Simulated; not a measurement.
An ordered 8-atom cell of InGaAs₂ on the zincblende lattice (R3m), relaxed with r2SCAN. Ga is surrounded by 4 As at 2.45–2.52 Å; Ga is surrounded by 4 As at 2.46–2.52 Å; In is surrounded by 4 As at 2.59–2.64 Å; In is surrounded by 4 As at 2.59–2.63 Å; As is surrounded by 4 Ga at 2.46–2.52 Å; As is surrounded by 3 Ga at 2.52 Å and 1 In at 2.64 Å; As is surrounded by 4 In at 2.59–2.63 Å; As is surrounded by 1 Ga at 2.45 Å and 3 In at 2.59 Å.

Space group R3m:H (No. 160). a = 4.165 Å, b = 4.165 Å, c = 40.925 Å, α = 90.00°, β = 90.00°, γ = 120.00°

| atom | site | symmetry | x | y | z |
| --- | --- | --- | --- | --- | --- |
| Ga | 3a | 3m | 0.6667 | 0.3333 | 0.3311 |
| Ga | 3a | 3m | 0.0000 | 0.0000 | 0.2524 |
| In | 3a | 3m | 0.3333 | 0.6667 | 0.1692 |
| In | 3a | 3m | 0.6667 | 0.3333 | 0.0812 |
| As | 3a | 3m | 0.0000 | 0.0000 | 0.3125 |
| As | 3a | 3m | 0.3333 | 0.6667 | 0.2338 |
| As | 3a | 3m | 0.6667 | 0.3333 | 0.1454 |
| As | 3a | 3m | 0.0000 | 0.0000 | 0.0576 |

3 runs of a PAW code on this cell differ in the functional (and in the settings that go with it). Levels are in eV from each run's valence top; v1 is the last filled band, c1 the first empty one.

Run A, mean stress 0.0 GPa (compression positive):
```
point     v2     v1    c1    c2
    Γ   0.00   0.00  0.15  0.68
    T  -0.10  -0.10  0.68  0.95
   H₂  -2.08  -1.97  2.56  2.60
    L  -1.51  -1.26  1.64  1.88
```

Run B, mean stress +0.3 GPa (compression positive):
```
point     v2     v1    c1    c2
    Γ   0.00   0.00  0.51  1.08
    T  -0.11  -0.11  1.08  1.35
   H₂  -2.16  -2.05  2.94  2.97
    L  -1.57  -1.33  2.00  2.28
```

Run C, mean stress +2.3 GPa (compression positive):
```
point     v2     v1    c1    c2
    Γ  -0.16   0.00  0.00  0.37
    T  -0.10  -0.10  0.37  0.65
   H₂  -2.01  -1.91  2.25  2.29
    L  -1.46  -1.23  1.37  1.57
```

Problem. Match the runs to PBE, r2SCAN, HSE06.

Solution. A is r2SCAN, B is HSE06, C is PBE. In order of the gap: PBE 0, r2SCAN 0.15, HSE06 0.51 eV. The stress vanishes for r2SCAN, which relaxed the cell.

All values are calculated for a non-magnetic cell, which may be hypothetical.

Spin-orbit coupling is left out, which matters wherever the heavy atoms make up the band edges.

The program warns that its thresholds are loose for a hybrid's stress.

Wall-clock times with 8 atoms in the input: PBE band structure, 27 s; PBE relaxation, 36 s; r2SCAN single point, 41 s; r2SCAN relaxation, 77 s; HSE06 single point, 4.7 min. They ran on 4 threads of Intel Xeon at 2.6 GHz (Ice Lake). Launch command: `dft run input.yaml --threads 4 --pin off --max-ram 6451MiB --backend cpu --events-out ev --progress --plain --runs-dir out`. This isn't a like-for-like benchmark. The hosts were shared, so the times are rough. The program was a development build.
